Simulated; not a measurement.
# Au/Be2C/Cd: conductance against the thickness of the layer, part 3 of 6

How fast does the current through Au/Be2C/Cd fall with each added layer? The lower electrode is Au fcc(111), the upper one Cd hcp(0001); the barrier is Be2C fluorite(111) (whole trilayers). In the first transport cell, after relaxation, the nearest pair of electrode and barrier is Au–Be at 2.50 Å, along the normal, at the lower face and Cd–Be at 3.41 Å, at a slant, too long for a bond, at the upper one. A gap without bonds adds to the barrier. All share a net of side 2.942 Å, which strains the lower electrode by +0.0 %, the upper one by -2.9 % and the barrier by -3.9 %, against typed lattice constants near PBE's. The first steps treat the bulk electrodes alone.

PBE DFT, plane waves, PAW files (the session's first sound run).

So far. Step 4 (Relaxing the interfaces): The largest force component on a free atom ends at 0.023 eV/Å. At one or more of this run's solves the program warned of density in the dipole ramp over its bound, where dipole, forces and levels can be off.

### 5. T(E) of the junction

This step: PBE DFT, plane waves, PAW files; ballistic transmission by layer matching between semi-infinite leads.

System of this step: Au/Be2C/Cd. The cell holds 28 atoms: 8 Au, 6 Be, 3 C and 11 Cd. Its edges and angles: a = 2.942 Å, b = 2.942 Å, c = 72.720 Å, α = 90.0°, β = 90.0°, γ = 120.0°. Regions: left electrode, 8 atoms (8 Au); barrier, 9 atoms (6 Be and 3 C); right electrode, 11 atoms (11 Cd). Vacuum lies along c.

The relaxed core is set between ideal electrode layers (this cell holds 9 atomic planes between the electrodes; where that differs from the relaxed slab, whole periods were copied in or cut out without a new relaxation), which the solver continues as semi-infinite leads. A wide energy window on a coarse mesh (18×18) shows where the Fermi level lies against the barrier's bands; the projected density of states shows how far the metals' states reach in.

Input file input.yaml:

```yaml
crystal:
  lattice:
    - [2.942, 0.0, 0.0]
    - [-1.471, 2.5478467379, 0.0]
    - [0.0, 0.0, 72.7198234924]
  atoms:
    - { symbol: Au, position: [0.66666667, 0.33333333, 0.0962598596] }
    - { symbol: Au, position: [0.0, 0.0, 0.1292078042] }
    - { symbol: Au, position: [0.33333333, 0.66666667, 0.1621557488] }
    - { symbol: Au, position: [0.66666667, 0.33333333, 0.1951036934] }
    - { symbol: Au, position: [0.0, 0.0, 0.228051638] }
    - { symbol: Au, position: [0.33333333, 0.66666667, 0.2609995826] }
    - { symbol: Au, position: [0.66666667, 0.33333333, 0.2939475273] }
    - { symbol: Au, position: [0.0, 0.0, 0.3279442999] }
    - { symbol: Be, position: [0.0, 0.0, 0.3623293694] }
    - { symbol: C, position: [0.33333333, 0.66666667, 0.3716270782] }
    - { symbol: Be, position: [0.66666667, 0.33333333, 0.3792741466] }
    - { symbol: Be, position: [0.33333333, 0.66666667, 0.3974990077] }
    - { symbol: C, position: [0.66666667, 0.33333333, 0.406545618] }
    - { symbol: Be, position: [0.0, 0.0, 0.4148607315] }
    - { symbol: Be, position: [0.66666667, 0.33333333, 0.4329868254] }
    - { symbol: C, position: [0.0, 0.0, 0.4415448487] }
    - { symbol: Be, position: [0.33333333, 0.66666667, 0.449101063] }
    - { symbol: Cd, position: [0.66666667, 0.33333333, 0.4897583621] }
    - { symbol: Cd, position: [0.33333333, 0.66666667, 0.5305086478] }
    - { symbol: Cd, position: [0.66666667, 0.33333333, 0.5719788137] }
    - { symbol: Cd, position: [0.33333333, 0.66666667, 0.6134489795] }
    - { symbol: Cd, position: [0.66666667, 0.33333333, 0.6549191454] }
    - { symbol: Cd, position: [0.33333333, 0.66666667, 0.6963893112] }
    - { symbol: Cd, position: [0.66666667, 0.33333333, 0.737859477] }
    - { symbol: Cd, position: [0.33333333, 0.66666667, 0.7793296429] }
    - { symbol: Cd, position: [0.66666667, 0.33333333, 0.8207998087] }
    - { symbol: Cd, position: [0.33333333, 0.66666667, 0.8622699746] }
    - { symbol: Cd, position: [0.66666667, 0.33333333, 0.9037401404] }
kpoints:
  mp_grid: { grid: [12, 12, 1] }
scf:
  occupations: { method: fermi_dirac, width: 0.1 }
  max_iter: 150
hamiltonian:
  xc: pbe
output:
  transmission:
    kmesh: [18, 18]
    e_range: [-3, 3]
    de: 0.1
    leads: [[3, 4], [22, 24]]
  dos: { projected: true, e_range: [-6, 5], de: 0.05 }
  write_potential: true
  write_density: true
  volumetric_format: npy
  elf: true
```

Run with:

```console
$ dft run input.yaml --threads 4 --pin off --max-ram 10240MiB --backend cpu --events-out ev --progress --plain --runs-dir out
```

Numbers of over 12 decimals in the logs are rounded to 6 here.

Log:

```text
[...]
Crystal: 28 atoms, lattice volume = 545.091 Å³
Basis set: ecut = 420 eV, 10515 PW (Γ)
Bands: 238, of which v1, the nominal top of the filled ones, is band 198 counted from 1 (197 counted from 0)
Symmetry: 6 space group operations
[...]
k-points: 19 of 144 (time reversal used)
[...]
SCF iter   1: F=—  HF=-197303.235906 eV  |F-HF|=—  |Δ(HF+E_count)|=         —  Δρ=3.97e-3  dr2=9.90e0  ethr=1.77e-3  ⟨swp⟩=7.0  Hψ=18408  notcnv=0  defer=300
[...]
SCF iter   8: F=-197303.089673 eV  HF=-197303.089673 eV  |F-HF|=4.05e-8  |Δ(HF+E_count)|=   1.02e-8  Δρ=2.00e-6  dr2=6.39e-8  ethr=2.53e-11  ⟨swp⟩=15.2  Hψ=21080  notcnv=0
SCF 1 converged in 8 iterations: F = -197303.089673 eV  dr2 = 6.39e-8
[...]
transmission: 227 of 2257 steps passed
transmission: 455 of 2257 steps passed
[...]
transmission: 2257 of 2257 steps passed
WARN: The output density's exchange-correlation potential varies sharply where the density is thin. Do not read a vacuum level from v_tot or v_xc, or from such a field of the output density. On a cell that repeats whose density bears no net charge and no dipole along the vacuum's axis use v_es (v_loc + v_h of the components); under efield.dipole_correction with no amplitude use v_es + v_field, which holds any externa [...]
SCF converged after 8 iterations
Free energy (F): -197303.089673 eV
[...]
Internal energy: -197302.890739 eV  (E = F + TS)
E sigma→0 (E₀):  -197302.990206 eV
Entropy (-TS):   -0.198934 eV (-7.105 meV/atom)
Fermi energy:    11.604211 eV
[...]
--- Band table (eV; the first three rows and the last of 19) ---
  k-point 0: bands = [... 194 lower, 9.6797, 9.6797, 10.0145, 10.5575, 10.8773, 10.8773, 11.2505, 11.4557, ... 36 higher]
  k-point 1: bands = [... 194 lower, 9.7650, 10.0452, 10.2331, 10.4994, 10.5093, 10.8143, 11.0041, 11.2503, ... 36 higher]
  k-point 2: bands = [... 194 lower, 9.7349, 9.7959, 10.0354, 10.2280, 10.4021, 10.5774, 10.7219, 11.1851, ... 36 higher]
  k-point 18: bands = [... 194 lower, 12.8816, 12.9084, 13.0630, 13.1712, 13.3666, 13.4599, 13.5021, 13.6915, ... 36 higher]
--- Transmission ---
  basis      : 61 plane waves across, 61 finite elements along
  points     : 37, standing for a mesh of 18 x 18
  energies   : 61 from -3.000000 to 3.000000 eV about the Fermi level, 0.100000 eV apart; the leads are filled to 0.000000 eV, and channels, transmission and decay are at 0.000000 eV
  crystal 0  : Au1, at the sites [3, 4], period 2.3960 Å, over 16.77 Å; its Hamiltonian steps by up to 21.5 meV
    offset         : up to 0.0000 Å between an atom of the period and one for which it stands
    channels       : 8.055556e-1 a spin
    conductance    : none, the energies end too early or step too widely for 300 K: set another output.transmission.e_range or a lower de, or, where they end at an eighth of basis.ecutwfc, a higher one
    slowest decay  : 0.0648 /Å at (0.0556, 0.0000)
  crystal 1  : Cd2, at the sites [22, 24], period 6.0314 Å, over 30.16 Å; its Hamiltonian steps by up to 39.5 meV: too much for a lead, lay more layers or, if its atoms are ordered, name the step of that order
[...]
channels       : 5.401235e-1 a spin
[...]
slowest decay  : 0.0112 /Å at (0.2778, 0.0556)
  junction   : crystal 0 to crystal 1, 14.69 to 49.13 Å
    transmission   : 1.215196e-1 a spin
[...]
```

Run time: 3.9 min. Hardware: 4 threads of Arm Neoverse V1, shared host; peak memory 4.3 GiB; 15 min of CPU time.

In the SCF lines HF is the Harris–Foulkes energy and dr2 the Hartree energy of the density residual, in eV; the loop may stop once dr2 is under the threshold and the program's other checks hold. Hψ counts applications of the Hamiltonian.

This step gave:

```yaml
free_energy: -197303.0897 eV
fermi_energy: 11.60 eV
level_to_which_the_leads_are_filled: 0 eV from the Fermi level
transmission_at_the_fermi_level_a_spin_zone_mean: 0.1215
channels_of_the_lower_lead: 0.8056
channels_of_the_upper_lead: 0.5401
potential_step_in_the_lower_lead: 21.5 meV
potential_step_in_the_upper_lead: 39.5 meV
```

One spin. The transmission, zone mean by energy, zero at the Fermi level:

```csv
energy (eV),"transmission, zone mean"
-3.00,0.283
-2.80,0.387
-2.70,0.358
-2.50,0.352
-2.40,0.385
-2.20,0.241
-2.00,0.157
-1.90,0.156
-1.70,0.216
-1.50,0.170
-1.40,0.185
-1.20,0.186
-1.10,0.156
-0.90,0.194
-0.80,0.207
-0.70,0.167
-0.60,0.194
-0.50,0.203
-0.40,0.177
-0.20,0.139
-0.10,0.139
0.00,0.122
0.10,0.109
0.20,0.101
0.40,0.0808
0.60,0.0637
0.70,0.0497
0.90,0.0450
1.10,0.0443
1.20,0.0454
1.40,0.0286
1.50,0.0316
1.70,0.0304
1.90,0.0355
2.00,0.0338
2.20,0.0272
2.40,0.0249
2.50,0.0246
2.70,0.0170
2.80,0.0171
3.00,0.0270
```

One spin. Open channels, zone mean against energy, zero at the Fermi level:

| energy (eV) | lower lead | upper lead |
| --- | --- | --- |
| -3.00 | 2.02 | 0.559 |
| -2.80 | 1.78 | 0.577 |
| -2.70 | 1.67 | 0.577 |
| -2.50 | 1.80 | 0.577 |
| -2.40 | 1.69 | 0.559 |
| -2.20 | 1.91 | 0.577 |
| -2.00 | 1.91 | 0.577 |
| -1.90 | 1.59 | 0.623 |
| -1.70 | 1.02 | 0.679 |
| -1.50 | 0.522 | 0.679 |
| -1.40 | 0.577 | 0.651 |
| -1.20 | 0.614 | 0.651 |
| -1.10 | 0.651 | 0.633 |
| -0.90 | 0.670 | 0.670 |
| -0.70 | 0.679 | 0.651 |
| -0.60 | 0.676 | 0.614 |
| -0.40 | 0.713 | 0.614 |
| -0.20 | 0.824 | 0.577 |
| -0.10 | 0.806 | 0.577 |
| 0.00 | 0.806 | 0.540 |
| 0.10 | 0.806 | 0.577 |
| 0.20 | 0.806 | 0.540 |
| 0.40 | 0.806 | 0.485 |
| 0.60 | 0.861 | 0.664 |
| 0.70 | 0.880 | 0.738 |
| 0.90 | 0.880 | 0.873 |
| 1.10 | 0.880 | 0.836 |
| 1.20 | 0.870 | 0.873 |
| 1.40 | 0.833 | 0.910 |
| 1.50 | 0.870 | 1.05 |
| 1.70 | 0.889 | 1.06 |
| 1.90 | 0.889 | 1.03 |
| 2.00 | 0.889 | 1.03 |
| 2.20 | 0.796 | 1.16 |
| 2.40 | 0.778 | 1.16 |
| 2.50 | 0.815 | 1.22 |
| 2.70 | 0.796 | 1.19 |
| 2.80 | 0.778 | 1.32 |
| 3.00 | 1.10 | 1.08 |

Transmission over k1 and k2. At 0.0000 eV from the Fermi level.

Ten even steps from '_' (0.000) to '@' (0.703):
```
____________________________________
____________________________________
__________......____________________
________..--====--..________________
______..--==**%%**==--..____________
______..==**##@@@@##**==..__________
______..==%%@@@@%%@@@@%%==..________
________--**@@%%____%%@@**--________
________..==##@@______@@##==..______
__________--**@@%%____%%@@**--______
__________..==%%@@@@%%@@@@%%==..____
____________..==**##@@@@##**==..____
______________..--==**%%**==--..____
__________________..--====--..______
______________________......________
____________________________________
____________________________________
____________________________________
```
Columns: k1 (b1) from -0.5 to 0.444; rows upwards: k2 (b2) from -0.5 to 0.444.

Open channels of the lower lead over k1 and k2. At 0.0000 eV from the Fermi level.

Ten even steps from '0' (0.00) to '9' (1.00):
```
999999999990000000
999999999999000000
999999999999900000
999999999999990000
999999999999999000
999999999999999900
999999999999999990
999999990099999999
999999990009999999
999999999009999999
909999999999999999
900999999999999999
900099999999999999
900009999999999999
900000999999999999
900000099999999999
900000009999999999
999999999999999999
```
Columns: k1 (b1) from -0.5 to 0.444; rows upwards: k2 (b2) from -0.5 to 0.444.

Open channels of the upper lead over k1 and k2. At 0.0000 eV from the Fermi level.

Ten even steps from '0' (0.00) to '9' (2.00):
```
000000000000055500
000000000000095590
500005550000555055
500055555500055555
500555555555005595
500555555555500500
000555555555550000
000055555555550000
000055555555555000
000005555555555000
000005555555555500
500500555555555500
559550055555555500
555555000555555000
555055500005550000
009559000000000000
000555000000000000
000555500000555500
```
Columns: k1 (b1) from -0.5 to 0.444; rows upwards: k2 (b2) from -0.5 to 0.444.

Projected DOS an atom over height of the atomic layer and energy from the Fermi level. Layers: Au Au Au Au Au Au Au Au Be C Be Be C Be Be C Be Cd Cd Cd Cd Cd Cd Cd Cd Cd Cd Cd; projections on atoms miss part of the total, and the computed bands can run out at the top of the range; a column is the mean of 2 neighbouring layers, the last of those left over.

Ten even steps from '_' (0.00 states/eV) to '@' (2.99 states/eV), each cell a mean:
```
____________________________
____________________________
____________________________
____________________________
____________________________
____________________________
____________________________
____________________________
____________________________
____________________________
____________________________
____________________________
..........__..______________
++++++--..__....____________
@@######..__....____________
##****%%..__....____________
####**%%..__....____________
%%****%%..__....____________
%%@@@@@@..__....____________
++####**..__....____________
======++..__....____________
++******..__..______________
```
Columns: height of the atomic layer (Å) from 8.2 to 64.2 (not evenly spaced); rows upwards: energy from the Fermi level (eV) from -6 to 5.

Electrostatic potential energy in the ca plane at fractional y = 0.333, with atoms of Au and Be and C and Cd within 0.2 Å of it. With pseudopotentials it is smooth inside the atoms' cores, unlike the true potential.

Ten even steps from '0' (-31 eV) to '9' (14 eV), each cell a mean:
```
99986789876898767899999975446899998899998644
99841278610487313899999863224799999999997432
99720068400286101799999853123699999999997421
99852378621587424899999864234799999999997432
99987789877898878899999986456899988889998754
98889999888889998889999998889999976679999988
88889998888889998888999999999999975578999999
98889999888889998889999998778999976679999887
```
Columns run along c (16.0 Å, from fractional 0.36 to 0.58 of the cell; values clipped at the 3rd and 97th percentile), rows up along a (2.9 Å). Atoms in or near the plane, at fractional coordinates: Be at (0.38, 0.67), C at (0.41, 0.67), Be at (0.43, 0.67), Cd at (0.49, 0.67), Cd at (0.57, 0.67).

Valence density in the ca plane at fractional y = 0.333, with atoms of Au and Be and C and Cd within 0.2 Å of it. It is the smooth field of the valence electrons, not physical close to the nuclei.

Ten steps, logarithmic in the rise over the least value, from '0' (0 e/Å³) to '9' (13 e/Å³), each cell a mean:
```
23221357753112322100012222223444322223210000
11112489974211111000011211224555422112110001
11112589985211111000001110234555432011100001
12112479974211211000012221223555422122110000
33221356652112332100112322223444322223211000
44421123321123443100123332112232211233321000
55431112211124553211123332111222111234321000
44321123321123443100123332112232211233321000
```
Columns run along c (16.0 Å, from fractional 0.26 to 0.48 of the cell), rows up along a (2.9 Å). Atoms in or near the plane, at fractional coordinates: Au at (0.29, 0.67), Be at (0.38, 0.67), C at (0.41, 0.67), Be at (0.43, 0.67).

ELF in the ca plane at fractional y = 0.333, with atoms of Au and Be and C and Cd within 0.2 Å of it. It is the smooth field of the valence electrons, not physical close to the nuclei.

Values, 5 rows by 16 columns, each cell a mean:
```
0.18 0.20 0.22 0.29 0.53 0.28 0.22 0.22 0.12 0.37 0.38 0.45 0.73 0.66 0.28 0.46
0.13 0.14 0.18 0.36 0.67 0.35 0.19 0.18 0.07 0.13 0.03 0.49 0.32 0.69 0.05 0.13
0.18 0.20 0.22 0.29 0.53 0.28 0.22 0.22 0.12 0.37 0.37 0.45 0.73 0.66 0.28 0.46
0.25 0.29 0.33 0.20 0.26 0.19 0.32 0.32 0.21 0.69 0.70 0.31 0.54 0.35 0.54 0.80
0.25 0.29 0.33 0.20 0.26 0.18 0.32 0.32 0.21 0.69 0.70 0.31 0.54 0.35 0.54 0.80
```
Columns run along c (16.0 Å, from fractional 0.24 to 0.46 of the cell), rows up along a (2.9 Å). Atoms in or near the plane, at fractional coordinates: Au at (0.29, 0.67), Be at (0.38, 0.67), C at (0.41, 0.67), Be at (0.43, 0.67).

At the Fermi level the transmission is 0.12, as a zone mean for one spin on this coarse mesh. At the Fermi level the layers of this cell's barrier hold from 8.1e-4 to 0.29 states an eV and atom. In the worse lead the potential repeats within 40 meV, which the program flags as too much for a lead, so G carries that doubt.

[end of part 3 of 6]

[Logs are printed without paths, hosts, clocks, repeated set-up lines and the standing remarks that a program may print on its own settings, such as how far it seeks lower states.]

[Hosts, paths, dates, database ids (printed as entryN), source tags and the programs' standing remarks are cut or masked in the printed files.]
